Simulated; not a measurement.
**Relaxation: Gd2CuO4**

The input file (plane waves):

```yaml
crystal:
  lattice:
    - [5.491358, 0.0, 0.0]
    - [-2.809678, -8.06536, 0.0]
    - [0.0, 0.0, 10.494358]
  atoms:
    - { symbol: Cu, position: [0.711408, 0.212179, 0.135479], spin: 1.0 }
    - { symbol: O, position: [0.374379, 0.062971, 0.054311] }
    - { symbol: O, position: [0.899723, 0.055768, 0.074152] }
    - { symbol: O, position: [0.657484, 0.558802, 0.076864] }
    - { symbol: O, position: [0.144136, 0.568669, 0.055862] }
    - { symbol: Gd, position: [0.276627, 0.324239, 0.027949], spin: 7.0 }
    - { symbol: Gd, position: [0.499361, 0.771083, 0.067266], spin: 7.0 }
kpoints:
  mp_grid: { grid: [4, 3, 1], shift: [0.0, 0.0, 0.0] }
magnetization:
  spin_polarized: true
scf:
  occupations: { method: gaussian, width: 0.0158 }
  lower_state_search: "off"
hamiltonian:
  pseudopotentials: { kind: paw }
  xc: r2scan
basis:
  ecutwfc: 500
  fft_grid_basis: typed
relax:
  max_steps: 60
  f_tol: 0.03
output:
  forces: true
  stress: true
  eigenvalues: true
  populations: true
  elf: true
  write_potential: true
  volumetric_format: npy
  dos:
    e_range: [-12, 8]
    de: 0.05
    projected: { site_lists: { Cu: [Cu], Gd: [Gd], O: [O] } }
    method: { smearing: { sigma: 0.1, scheme: gaussian } }
  bader: false
checkpoint:
  read: saved_state
```

Launch command:

```bash
dft run input.yaml --threads 2 --pin off --max-ram 4096MiB --backend cpu --events-out ev --progress --plain --runs-dir out
```

Origin of the cell: a slab in vacuum, so it need not be a known compound.

The saved state is a converged single point of the same cell, with its larger moments on Cu1 down, Gd6 up, Gd7 up.

Steps:

```tsv
step	ΔF (meV/atom)	max force component (eV/Å)	SCF iterations	step was
1	0.0	2.684	14	accepted
2	-169.9	2.132	9	accepted
3	-291.7	2.173	9	accepted
4	-344.5	1.124	10	accepted
5	-370.0	1.065	9	accepted
6	-409.6	1.183	9	accepted
7	-461.6	1.216	9	accepted
8	-513.2	1.575	10	accepted
9	-550.2	1.598	9	accepted
10	-577.1	1.301	9	accepted
11	-603.9	0.638	9	accepted
12	-622.1	0.330	10	accepted
13	-636.5	0.352	11	accepted
14	-647.2	0.454	9	accepted
15	-656.2	0.680	8	accepted
16	-662.9	0.764	11	accepted
17	-668.4	0.994	9	accepted
18	-681.9	0.157	11	accepted
19	-684.9	0.132	13	accepted
20	-686.0	0.053	13	accepted
21	-686.5	0.023	14	accepted
22	-686.5	0.118	15	rejected
23	-686.6	0.035	14	accepted
24	-686.6	0.062	12	accepted
25	-686.7	0.045	7	accepted
26	-686.8	0.004	7	accepted
27	-686.8	0.003	5	accepted
```

Step 1, with forces in eV/Å:

```xyz
7
Lattice="5.491 0.000 0.000 -2.810 -8.065 0.000 0.000 0.000 10.494" Properties=species:S:1:pos:R:3:forces:R:3 pbc="T T T" step=1
Cu    3.310   -1.711    1.422    0.144    2.152   -1.709
O     1.879   -0.508    0.570    1.022   -2.119    0.637
O     4.784   -0.450    0.778   -1.209   -2.025    0.443
O     2.040   -4.507    0.807   -2.684    0.683   -0.536
O    -0.806   -4.587    0.586    2.349    0.579   -0.407
Gd    0.608   -2.615    0.293    0.114   -0.163    1.357
Gd    0.576   -6.219    0.706    0.265    0.893    0.214
```

Step 3, with forces in eV/Å:

```xyz
7
Lattice="5.491 0.000 0.000 -2.810 -8.065 0.000 0.000 0.000 10.494" Properties=species:S:1:pos:R:3:forces:R:3 pbc="T T T" step=3
Cu    3.333   -1.569    1.222   -0.165   -0.192    0.372
O     1.939   -0.786    0.625   -1.097   -0.013   -0.239
O     4.724   -0.693    0.815    1.368    0.207   -0.001
O     1.815   -4.365    0.781    0.620   -0.709    0.335
O    -0.629   -4.468    0.520   -0.541   -0.861   -0.241
Gd    0.591   -2.617    0.475   -0.235   -0.600   -0.159
Gd    0.619   -6.100    0.723    0.048    2.174   -0.067
```

Step 4, with forces in eV/Å:

```xyz
7
Lattice="5.491 0.000 0.000 -2.810 -8.065 0.000 0.000 0.000 10.494" Properties=species:S:1:pos:R:3:forces:R:3 pbc="T T T" step=4
Cu    3.321   -1.452    1.379   -0.255    0.616   -0.385
O     1.906   -0.897    0.557   -0.186   -0.279    0.124
O     4.791   -0.768    0.833    0.563   -0.131    0.364
O     1.857   -4.345    0.795    0.315   -0.839    0.425
O    -0.685   -4.469    0.441   -0.184   -0.792   -0.274
Gd    0.568   -2.694    0.461   -0.350    1.124   -0.283
Gd    0.632   -5.972    0.696    0.096    0.301    0.027
```

Step 5, with forces in eV/Å:

```xyz
7
Lattice="5.491 0.000 0.000 -2.810 -8.065 0.000 0.000 0.000 10.494" Properties=species:S:1:pos:R:3:forces:R:3 pbc="T T T" step=5
Cu    3.290   -1.274    1.450    0.087    0.621   -0.931
O     1.884   -0.951    0.491    0.273   -0.253    0.264
O     4.856   -0.793    0.885   -0.221   -0.317    0.674
O     1.870   -4.376    0.829    0.076   -0.202    0.412
O    -0.704   -4.523    0.375    0.009   -0.268   -0.361
Gd    0.547   -2.726    0.446   -0.320    1.064   -0.122
Gd    0.647   -5.954    0.686    0.095   -0.651    0.061
```

Step 7, with forces in eV/Å:

```xyz
7
Lattice="5.491 0.000 0.000 -2.810 -8.065 0.000 0.000 0.000 10.494" Properties=species:S:1:pos:R:3:forces:R:3 pbc="T T T" step=7
Cu    3.249   -1.101    1.243    0.949    0.393   -0.471
O     1.859   -1.026    0.259    0.318   -0.079   -0.281
O     4.984   -0.845    1.252   -1.216   -0.501    0.486
O     1.816   -4.359    1.061   -0.214    0.623    0.435
O    -0.679   -4.616    0.158    0.363    0.224   -0.388
Gd    0.469   -2.705    0.473   -0.127   -0.016    0.265
Gd    0.693   -5.945    0.716   -0.074   -0.648   -0.043
```

Step 9, with forces in eV/Å:

```xyz
7
Lattice="5.491 0.000 0.000 -2.810 -8.065 0.000 0.000 0.000 10.494" Properties=species:S:1:pos:R:3:forces:R:3 pbc="T T T" step=9
Cu    3.236   -0.967    1.002    1.426   -0.273    0.252
O     1.864   -1.093    0.013   -0.117    0.107   -0.208
O     4.916   -1.004    1.565   -1.598    0.165   -0.205
O     1.650   -4.288    1.386   -0.001   -0.089    0.351
O    -0.483   -4.619   -0.088    0.174   -0.166   -0.222
Gd    0.434   -2.664    0.585    0.207   -0.834    0.136
Gd    0.774   -5.962    0.699   -0.089    1.091   -0.100
```

Step 10, with forces in eV/Å:

```xyz
7
Lattice="5.491 0.000 0.000 -2.810 -8.065 0.000 0.000 0.000 10.494" Properties=species:S:1:pos:R:3:forces:R:3 pbc="T T T" step=10
Cu    3.168   -0.973    0.867    1.130   -0.226    0.166
O     1.780   -1.132   -0.101   -0.015    0.013   -0.077
O     4.815   -0.981    1.489   -1.301    0.222   -0.255
O     1.641   -4.234    1.579   -0.030   -0.102    0.190
O    -0.341   -4.658   -0.107    0.148   -0.104   -0.096
Gd    0.427   -2.684    0.634    0.041   -0.506    0.173
Gd    0.901   -5.934    0.802    0.033    0.703   -0.095
```

Step 11, with forces in eV/Å:

```xyz
7
Lattice="5.491 0.000 0.000 -2.810 -8.065 0.000 0.000 0.000 10.494" Properties=species:S:1:pos:R:3:forces:R:3 pbc="T T T" step=11
Cu    3.111   -1.013    0.728    0.416   -0.007   -0.054
O     1.703   -1.253   -0.205   -0.099   -0.257    0.240
O     4.696   -0.879    1.420   -0.637    0.160   -0.203
O     1.631   -4.184    1.764   -0.206   -0.146   -0.085
O    -0.188   -4.678   -0.141    0.133    0.094    0.223
Gd    0.370   -2.703    0.758    0.202   -0.063   -0.106
Gd    1.068   -5.886    0.838    0.195    0.221   -0.009
```

Step 13, with forces in eV/Å:

```xyz
7
Lattice="5.491 0.000 0.000 -2.810 -8.065 0.000 0.000 0.000 10.494" Properties=species:S:1:pos:R:3:forces:R:3 pbc="T T T" step=13
Cu    3.058   -1.041    0.536   -0.126   -0.067   -0.352
O     1.619   -1.573   -0.247    0.151   -0.034    0.344
O     4.583   -0.586    1.189   -0.183    0.296    0.053
O     1.662   -4.119    1.893   -0.100   -0.235   -0.115
O    -0.124   -4.704    0.015    0.001   -0.090    0.072
Gd    0.278   -2.734    0.909    0.145   -0.096   -0.104
Gd    1.314   -5.840    0.866    0.113    0.226    0.100
```

Step 15, with forces in eV/Å:

```xyz
7
Lattice="5.491 0.000 0.000 -2.810 -8.065 0.000 0.000 0.000 10.494" Properties=species:S:1:pos:R:3:forces:R:3 pbc="T T T" step=15
Cu    3.045   -0.993    0.451   -0.139   -0.037   -0.200
O     1.622   -1.783   -0.183    0.680    0.375    0.299
O     4.478   -0.225    1.086   -0.571   -0.049   -0.112
O     1.675   -4.135    1.928   -0.041   -0.049    0.082
O    -0.127   -4.766    0.077    0.015   -0.128    0.003
Gd    0.247   -2.846    0.968   -0.054   -0.004    0.077
Gd    1.450   -5.848    0.835    0.108   -0.112   -0.144
```

Step 16, with forces in eV/Å:

```xyz
7
Lattice="5.491 0.000 0.000 -2.810 -8.065 0.000 0.000 0.000 10.494" Properties=species:S:1:pos:R:3:forces:R:3 pbc="T T T" step=16
Cu    3.018   -0.934    0.435   -0.071   -0.050   -0.085
O     1.645   -1.820   -0.163    0.347    0.256    0.442
O     4.377   -0.059    1.099   -0.532   -0.477   -0.113
O     1.660   -4.188    1.955   -0.102    0.162   -0.057
O    -0.095   -4.821    0.077   -0.147    0.252   -0.061
Gd    0.245   -2.894    0.999    0.355   -0.764   -0.102
Gd    1.542   -5.882    0.759    0.151    0.622   -0.028
```

Step 17, with forces in eV/Å:

```xyz
7
Lattice="5.491 0.000 0.000 -2.810 -8.065 0.000 0.000 0.000 10.494" Properties=species:S:1:pos:R:3:forces:R:3 pbc="T T T" step=17
Cu    2.956   -0.890    0.451    0.283    0.142    0.138
O     1.655   -1.864   -0.107    0.031   -0.034    0.113
O     4.236    0.068    1.128   -0.271    0.154   -0.248
O     1.672   -4.220    1.989    0.274   -0.328   -0.063
O    -0.079   -4.855    0.031    0.150   -0.050   -0.088
Gd    0.294   -3.029    1.015   -0.736    0.994    0.112
Gd    1.657   -5.807    0.655    0.269   -0.881    0.039
```

Step 19, with forces in eV/Å:

```xyz
7
Lattice="5.491 0.000 0.000 -2.810 -8.065 0.000 0.000 0.000 10.494" Properties=species:S:1:pos:R:3:forces:R:3 pbc="T T T" step=19
Cu    2.790   -0.780    0.604   -0.132    0.029   -0.007
O     1.422   -1.703    0.127    0.063    0.013    0.016
O     4.085    0.204    1.153    0.028   -0.048    0.003
O     1.895   -4.358    1.813   -0.038    0.076    0.018
O     0.079   -4.870   -0.102    0.054   -0.048    0.005
Gd    0.288   -3.183    1.113    0.030   -0.011    0.059
Gd    1.832   -5.908    0.452   -0.007   -0.010   -0.094
```

Step 21, with forces in eV/Å:

```xyz
7
Lattice="5.491 0.000 0.000 -2.810 -8.065 0.000 0.000 0.000 10.494" Properties=species:S:1:pos:R:3:forces:R:3 pbc="T T T" step=21
Cu    2.660   -0.694    0.675    0.016    0.014    0.014
O     1.301   -1.630    0.204   -0.004    0.004   -0.004
O     4.004    0.253    1.173   -0.022   -0.015    0.002
O     2.015   -4.393    1.739   -0.007    0.013   -0.017
O     0.165   -4.902   -0.149    0.015   -0.006    0.004
Gd    0.344   -3.268    1.138   -0.021    0.000    0.007
Gd    1.902   -5.963    0.382    0.023   -0.010   -0.006
```

Step 23, with forces in eV/Å:

```xyz
7
Lattice="5.491 0.000 0.000 -2.810 -8.065 0.000 0.000 0.000 10.494" Properties=species:S:1:pos:R:3:forces:R:3 pbc="T T T" step=23
Cu    2.623   -0.672    0.703    0.031    0.020    0.009
O     1.265   -1.602    0.217   -0.010    0.003   -0.007
O     3.977    0.264    1.200   -0.035   -0.018    0.011
O     2.048   -4.389    1.706    0.034   -0.021    0.034
O     0.197   -4.919   -0.167   -0.011   -0.035   -0.024
Gd    0.358   -3.289    1.124   -0.024    0.025    0.005
Gd    1.923   -5.990    0.380    0.016    0.026   -0.027
```

Step 24, with forces in eV/Å:

```xyz
7
Lattice="5.491 0.000 0.000 -2.810 -8.065 0.000 0.000 0.000 10.494" Properties=species:S:1:pos:R:3:forces:R:3 pbc="T T T" step=24
Cu    2.572   -0.636    0.741    0.053    0.034    0.008
O     1.221   -1.566    0.236   -0.038   -0.060    0.014
O     3.929    0.295    1.238   -0.006    0.016   -0.032
O     2.090   -4.402    1.678    0.010   -0.016   -0.041
O     0.239   -4.946   -0.197    0.006    0.013   -0.032
Gd    0.383   -3.322    1.102    0.005    0.062    0.024
Gd    1.956   -6.019    0.365   -0.030   -0.049    0.059
```

Step 27, with forces in eV/Å:

```xyz
7
Lattice="5.491 0.000 0.000 -2.810 -8.065 0.000 0.000 0.000 10.494" Properties=species:S:1:pos:R:3:forces:R:3 pbc="T T T" step=27
Cu    2.572   -0.638    0.737    0.001    0.000   -0.001
O     1.219   -1.574    0.245    0.001    0.001    0.001
O     3.926    0.297    1.228    0.000    0.001    0.000
O     2.095   -4.407    1.677    0.002   -0.003   -0.001
O     0.242   -4.934   -0.201    0.000   -0.002   -0.002
Gd    0.384   -3.323    1.114   -0.003    0.003    0.002
Gd    1.953   -6.018    0.362    0.000   -0.001    0.001
```

```yaml
Free_energy_lowered_by: 686.8 meV/atom
Final_pressure: -0.79 GPa
Relaxation_steps_listed: 27
Site_moments_at_the_end_small_spheres_which_read_low: Cu1 -0.5, Gd6 +6.7, Gd7 +6.7 μB
Total_moment: 13.00 μB
```

Caveats: f shells without a U or exact exchange are poorly placed; no dipole correction across the slab; no spin-orbit coupling, though heavy elements are present; stress and pressure are means over slab and vacuum; the SCF threshold is looser than advised for a stress; the exchange-correlation potential is rough where the density is thin; the magnetic state was chosen at the start cell and may not be the lowest after relaxing.

The run took 39 min on 2 threads of Arm Neoverse V2 (shared host), peak memory 1.8 GiB, from a saved density.
